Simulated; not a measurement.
System: GdCu5 (parent space group No. 191, strained and rattled), 12 atoms in the cell.

Theory: development build, PBE, plane waves, PAW datasets (generated hard set).

Cutoff 850 eV; k-mesh 1×3×3 Γ-centred; Fermi–Dirac smearing of 0.15 eV; starting moments Gd1 7, Gd7 7 μB; no spin–orbit coupling.

```xyz
12
Lattice="-0.1685 0.0005 8.0757 5.1001 -0.0195 -0.1044 -2.5670 4.3598 0.0525" Properties=species:S:1:pos:R:3 pbc="T T T"
Gd    3.8329    0.2680    6.4230
Cu    0.3446    2.5487    0.4187
Cu    1.4423    1.8199    6.4402
Cu    2.9415    2.4573    0.3312
Cu   -1.0863    3.1576    6.5056
Cu    1.5142    0.2606    0.4401
Gd    4.0944    0.2652    2.4235
Cu    0.1457    2.4808    4.4217
Cu    1.5950    1.7888    2.4650
Cu    2.6604    2.3824    4.3791
Cu   -1.0585    3.2083    2.4849
Cu    1.4131    0.2198    4.3710
```

(1) What pressure does the calculation give?

(2) Which atom feels the largest force? Give all forces.

(3) What net moment does the cell keep?

Answers

(1) The pressure is 3.47 GPa, so at these settings the cell is compressed and would expand.

(2) Cu9, 1.316 eV/Å.

```
atom  Fx (eV/Å)  Fy (eV/Å)  Fz (eV/Å)  moment (μB)
 Gd1      1.063      0.230     -0.007         6.90
 Cu2      0.229     -0.356      0.280         0.01
 Cu3     -0.449     -0.543      0.081         0.01
 Cu4     -0.684     -0.365      0.210         0.01
 Cu5     -0.572      0.152     -0.314         0.01
 Cu6      0.276      0.753     -0.258         0.01
 Gd7     -0.203      0.249     -0.237         6.91
 Cu8      0.174     -0.316      0.272         0.02
 Cu9     -0.567     -0.430     -1.107         0.00
Cu10      0.726      0.443      0.773         0.01
Cu11      0.043     -0.255     -0.357         0.00
Cu12     -0.036      0.438      0.664         0.02
```
Site moments are counted near each atom and needn't add up to the net moment.

(3) 14.30 μB per cell.

The stress includes the program's correction for the finite plane-wave basis.

The k-mesh is coarse, so these values belong to this mesh and can lie far from the converged ones. With an open f shell the self-consistent state may not be the lowest one.
